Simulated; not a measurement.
**6 guesses for MoF and where they end**

All numbers below come from DFT PBE, scalar-relativistic, plane waves, PAW. Settings: cutoff 420 eV, Γ-centred meshes spaced at most about 0.3 Å⁻¹, and about 0.25 Å⁻¹ or finer for metals (2π included), Gaussian smearing. Collinear spin in cells that started with moments and kept them past the coarse steps, no spin elsewhere.

Each guess was relaxed in cell and atoms at zero pressure, within the symmetry of its start. These are static total energies at zero pressure. Coordination counts F atoms around Mo (those within 1.25 times the shortest such distance or 1.15 times the sum of covalent radii, 1.27 where that leaves under three; a plus sign parts nearer from farther groups; the shortest distance is added where it exceeds 1.18 times the sum of covalent radii).

| guess | made from | start group | V start (Å³/atom) | end group | V end (Å³/atom) | coordination at the end | gap on mesh (eV) | largest moment (μB) | E over the lowest end (meV/atom) |
| --- | --- | --- | --- | --- | --- | --- | --- | --- | --- |
| 1 | random cell | P4/mmm | 15.4 | P4/mmm | 13.0 | Mo 8 from 2.6 Å | 0 | - | 613 |
| 2 | LuRh type | Pm-3m | 14.7 | Pm-3m (caesium chloride) | 12.9 | Mo 8 from 2.6 Å | 0 | 0.4 | 787 |
| 3 | LiIn type | Fd-3m | 15.7 | Fd-3m | 12.7 | Mo 4+6 from 2.5 Å | 0 | - | 332 |
| 4 | SmAs type | Fm-3m | 15.1 | ? | ? | ? | ? | ? | ? |
| 5 | InPb type | R-3m | 15.3 | R-3m | 12.6 | Mo 6 from 2.5 Å | 0 | 0.0 | 0 |
| 6 | SiC type | F-43m | 12.0 | F-43m (zinc blende) | 14.6 | Mo 4 | 0 | 0.6 | 629 |

Guess 4 as it starts:

```
Mo F
1.0
     0.00000    2.47432    2.47432
     2.47432    0.00000    2.47432
     2.47432    2.47432    0.00000
Mo F
1 1
Direct
  0.00000 0.00000 0.00000
  0.50000 0.50000 0.50000
```

Q: Predict the end of this guess and its energy over the lowest end.

A: It ends in the rock salt type, space group Fm-3m (No. 225), with a = 4.813 Å, 13.9 Å³/atom and no gap, with moments up to 1.6 μB. It lies 0.92 eV/atom over the lowest end, above guess 2 and so the highest of the set. Counting F atoms around Mo, this end has Mo 6 and the lowest (guess 5) has Mo 6 from 2.5 Å.

```cif
data_structure
_symmetry_space_group_name_H-M 'Fm-3m'
_symmetry_Int_Tables_number 225
_cell_length_a 4.8130
_cell_length_b 4.8130
_cell_length_c 4.8130
_cell_angle_alpha 90.000
_cell_angle_beta 90.000
_cell_angle_gamma 90.000
_cell_volume 111.50
loop_
_atom_site_label
_atom_site_type_symbol
_atom_site_symmetry_multiplicity
_atom_site_Wyckoff_symbol
_atom_site_fract_x
_atom_site_fract_y
_atom_site_fract_z
_atom_site_occupancy
Mo1 Mo 4 a 0.00000 0.00000 0.00000 1
F1 F 4 b 0.50000 0.00000 0.00000 1
```

Energies over the elements count from the elements' standard structures at the same level (F₂ as a molecule), with no fitted energy shifts.

Q: Is the lowest end bound against the elements?

A: Yes: its formation energy is −0.33 eV/atom. A negative formation energy is needed for stability but isn't enough: competing phases decide.

In P4/mmm an odd number of electrons in the primitive cell allows no gap without spin; a larger cell or a magnetic state could open one. The magnetic state reached may not be the lowest. Cells relaxed within their symmetry can be saddle points. A lower structure may well exist outside this small set. Some structure types and database cells were kept out of the candidates from the start, so a known form may be missing.

Timing: 6 of the runs behind this (PBE cell relaxation; inputs of 2 to 4 atoms) took 65 s to 16 min of wall time each (median 2.8 min), on one thread of Intel Xeon at 2.5 GHz (Skylake/Cascade Lake). Launch command: `dft run input.yaml --threads 1 --pin off --max-ram 2560MiB --backend cpu --events-out ev --progress --plain --runs-dir out`. The hosts were shared with other jobs. The program was a development build.
